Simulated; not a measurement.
MgAu from its elements: all-electron against pseudopotential results

```
Mg Au
1.0
     3.30479    0.00000    0.00000
     0.00000    3.30479    0.00000
     0.00000    0.00000    3.30479
Mg Au
1 1
Direct
  0.50000 0.50000 0.50000
  0.00000 0.00000 0.00000
```

The cell comes from a relaxation on PAW files under the same functional, begun from a database entry that needn't be the ground state.

All numbers are PBE results (scalar-relativistic) from the program, with a Γ-centred 13×13×13 k mesh, Fermi–Dirac smearing of 0.05 eV, no spin polarisation. Methods: LAPW: all electrons, basis error target 0.5 meV/atom; PAW: frozen-core files, cutoff 420 eV.

The elements are taken as Au fcc, Mg hcp, each relaxed on PAW files under the same functional and computed by the same method as the compound; zero-point and thermal terms are left out.

Spin–orbit coupling is left out, which matters for the heavy atoms.

(1) Give the formation energy by each method, with the residual pressure at this cell and the LAPW gap.

(2) Give the LAPW value for one formula unit in kJ/mol.

Answers

(1) 

```json
{"method": "LAPW", "ΔE(formation) (eV/atom)": "-0.608", "P at this cell (GPa)": "-0.02", "gap (eV)": "0.00"}
{"method": "PAW", "ΔE(formation) (eV/atom)": "-0.608", "P at this cell (GPa)": "0.00", "gap (eV)": "–"}
```

(2) -0.608 eV/atom × 2 atoms × 96.485 kJ/(mol·eV) = -117.3 kJ/mol, at zero temperature and without zero-point motion.

Cost: of two timed runs behind this (inputs of 2 atoms), the shorter took 3.2 s of wall time and the longer 16 s, on one thread of Intel Xeon 6975P-C (Granite Rapids). Launch command: `dft run input.yaml --threads 1 --pin off --max-ram 2048MiB --backend cpu --events-out ev --progress --plain --runs-dir out`. The hosts were shared with other jobs. The program was a development build.
